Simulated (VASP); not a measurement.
SiGe:

```
Ge Si
1.0
     3.21015    0.00000    0.00000
     0.00000    3.21015    0.00000
     0.00000    0.00000    3.21015
Ge Si
1 1
Direct
  0.00000 0.00000 0.00000
  0.50000 0.50000 0.50000
```

The cell was built by a generator and needn't be a form met in nature.

Base run:

| Item | Value |
| --- | --- |
| Program | VASP 6.6.1 |
| Functional | PBE |
| Potentials or basis | VASP PAW PBE potentials, release 64 (Ge_d, Si) |
| Cutoff | 520 eV |
| k mesh | 6 × 6 × 6 |
| Occupations | fermi-dirac, width 0.02 eV |
| Spin | no spin polarisation |

Its results: band gap on the k mesh none (metal or under the smearing width); pressure 4.4 GPa.

Problem. The run is repeated on the same cell with these changes: functional from PBE to HSE06; k mesh from 6 × 6 × 6 to 4 × 4 × 4. What comes out?

Solution. Band gap on the k mesh none (metal or under the smearing width); pressure -2.3 GPa.

Several settings changed at once, so the effect can't be laid on one alone.

Caveats: some runs use coarse meshes; the PAW data sets were made with another functional, which shifts forces and pressure a little (some runs).

Wall-clock times with 2 atoms in the input: PBE single point, 3.6 s; HSE06 single point, 2.3 min. They ran on one MPI rank of Intel Xeon 6975P-C (Granite Rapids). Launch command: `mpirun -np 1 vasp_std > vasp.out`. The times give a sense of scale, and aren't a controlled comparison. The hosts were shared with other jobs.
